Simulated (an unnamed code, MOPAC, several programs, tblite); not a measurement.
Energy against volume for Li3As (BiF3 type), at fixed shape and fractional coordinates, computed by several methods (PBE and r2SCAN, where shown, with plane waves in the unnamed code); the cell shown is that of r2SCAN. Space group Fm-3m (No. 225), cubic; a = 6.108 Å in the conventional setting, 14.24 Å³ an atom. Li has 4 Li at 2.64 Å and 4 As at 2.64 Å; Li has 8 Li at 2.64 Å and 6 As at 3.05 Å; As has 14 Li at 2.64–3.05 Å. No spin polarisation and no zero-point or thermal motion; the cell was built from a prototype and may be hypothetical. Energies count from each curve's lowest point; fits are third-order Birch-Murnaghan.

```cif
data_structure
_symmetry_space_group_name_H-M 'P 1'
_symmetry_Int_Tables_number 1
_cell_length_a 4.3188
_cell_length_b 4.3188
_cell_length_c 4.3188
_cell_angle_alpha 60.000
_cell_angle_beta 60.000
_cell_angle_gamma 60.000
_cell_volume 56.96
loop_
_atom_site_label
_atom_site_type_symbol
_atom_site_fract_x
_atom_site_fract_y
_atom_site_fract_z
_atom_site_occupancy
Li1 Li 0.25000 0.25000 0.25000 1
Li2 Li 0.75000 0.75000 0.75000 1
Li3 Li 0.50000 0.50000 0.50000 1
As1 As 0.00000 0.00000 0.00000 1
```

light PBE (260 eV and a coarse mesh), on the shape of the cell shown:

| V (Å³/atom) | E (meV/atom) |
| --- | --- |
| 13.101 | 18.73 |
| 13.671 | 0.00 |
| 14.240 | 2.45 |
| 14.810 | 3.77 |
| 15.379 | 6.89 |
| 15.949 | 13.87 |

The points scatter about the fit by more than 0.3 meV an atom, since at so low a cutoff the number of plane waves jumps with the volume, so no fit is quoted.

PM7 (MOPAC), on the shape of the cell shown, as a cluster of 128 atoms at the zone centre:
```tsv
V (Å³/atom)	E (meV/atom)
12.531	67.07
13.386	82.13
14.240	13.67
15.095	0.00
15.949	25.38
```
The points scatter about the fit by more than 0.3 meV an atom, so no fit is quoted.

r2SCAN, on the shape of its own relaxed cell:
```csv
V (Å³/atom),E (meV/atom)
13.386,7.36
13.813,1.77
14.240,0.00
14.667,1.53
15.095,5.93
```
V₀ = 14.25 Å³ an atom and B₀ = 41 GPa.

PBE, on the shape of its own relaxed cell:
```
V (Å³/atom)  E (meV/atom)
     13.529          7.18
     13.961          1.76
     14.393          0.00
     14.825          1.40
     15.256          5.54
```
V₀ = 14.41 Å³ an atom and B₀ = 39 GPa.

Problem. GFN1-xTB (tblite), on the shape of the cell shown, as a cluster of 128 atoms at the zone centre, gives
```
V (Å³/atom)  E (meV/atom)
     12.531         83.35
     13.386         38.10
     14.240         12.63
     15.095          1.30
     15.949          0.00
```
What equilibrium volume and bulk modulus follow?

Solution. V₀ = 15.64 Å³ an atom and B₀ = 28 GPa. The lowest point lies at an end of the range, so the fit is barely bracketed.

Wall times, where recorded: PBE single point in the unnamed code (11 runs, 4 atoms), 0.35 to 0.68 s each on 2 threads; r2SCAN single point in the unnamed code (5 runs, 4 atoms), 1.6 to 1.9 s each on 2 threads. They ran on Arm Neoverse V1. Each time covers all that its run computed. The hosts were shared, so the times are rough. The unnamed code was a development build.
